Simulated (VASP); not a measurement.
Set up this calculation in VASP 6.6.1, as the native input.

| Item | Value |
| --- | --- |
| Task | band structure |
| Functional | PBE |
| Potentials or basis | VASP PAW PBE potentials, release 64 (Al, As) |
| Cutoff | 520 eV |
| k mesh | 8 × 6 × 8 |
| Occupations | gaussian, width 0.02 eV |
| Spin | no spin polarisation |
| Further INCAR settings | ALGO = Normal; EDIFF = 1e-06; NBANDS = 16 |

The structure of AlAs lies in POSCAR:

```
AlAs                                    
1.0
    4.0133978000      0.0000000000      0.0000000000
    0.0000000000      5.6758016000      0.0000000000
    0.0000000000      0.0000000000      4.1519070557
  Al              As            
     2     2
Direct
     1.0000000000000000    1.0000000000000000    0.0000000000000000
     0.5000000000000000    0.5000000000000000    0.5000000000000000
     0.0000000000000000    0.2500000000000000    0.5000000000000000
     0.5000000000000000    0.7500000000000000    1.0000000000000000
```

The cell was built by a generator and isn't the measured one.

The input as run:

INCAR

```
SYSTEM = AlAs
  ALGO = Normal
  EDIFF = 1E-6
  ENCUT = 520
  GGA = PE
  ISIF = 2
  ISMEAR = 0
  KPAR = 4
  LASPH = .TRUE.
  LCHARG = .FALSE.
  LREAL = .FALSE.
  LWAVE = .FALSE.
  NBANDS = 16
  NELM = 60
  PREC = Accurate
  SIGMA = 0.02
```

KPOINTS

```
k-points
0
G
  8 6 8
  0 0 0
```

KPOINTS_OPT

```
path GXMGZRAZ,XR,MA
15
line-mode
reciprocal
 0.0000000000  0.0000000000  0.0000000000  G
 0.0000000000  0.0000000000 -0.5000000000  X

 0.0000000000  0.0000000000 -0.5000000000  X
-0.5000000000  0.0000000000 -0.5000000000  M

-0.5000000000  0.0000000000 -0.5000000000  M
 0.0000000000  0.0000000000  0.0000000000  G

 0.0000000000  0.0000000000  0.0000000000  G
 0.0000000000 -0.5000000000  0.0000000000  Z

 0.0000000000 -0.5000000000  0.0000000000  Z
 0.0000000000 -0.5000000000 -0.5000000000  R

 0.0000000000 -0.5000000000 -0.5000000000  R
-0.5000000000 -0.5000000000 -0.5000000000  A

-0.5000000000 -0.5000000000 -0.5000000000  A
 0.0000000000 -0.5000000000  0.0000000000  Z

 0.0000000000  0.0000000000 -0.5000000000  X
 0.0000000000 -0.5000000000 -0.5000000000  R

-0.5000000000  0.0000000000 -0.5000000000  M
-0.5000000000 -0.5000000000 -0.5000000000  A
```

Potentials or basis: VASP PAW PBE potentials, release 64 (Al, As).

Run with:

```bash
$ cat potpaw_PBE.64/Al/POTCAR potpaw_PBE.64/As/POTCAR > POTCAR
$ mpirun -np 4 vasp_std > vasp.out
```

Results of the run:

- Pressure: -0.2 GPa
- Largest force: 0.237 eV/Å
- Band gap on the k mesh: 1.37 eV
- Band gap along the path: 1.37 eV

Wall time 24 s on 4 MPI ranks on Intel(R) Xeon(R) 6975P-C (Granite Rapids), with other jobs on the host, peak memory 0.35 GiB a rank.
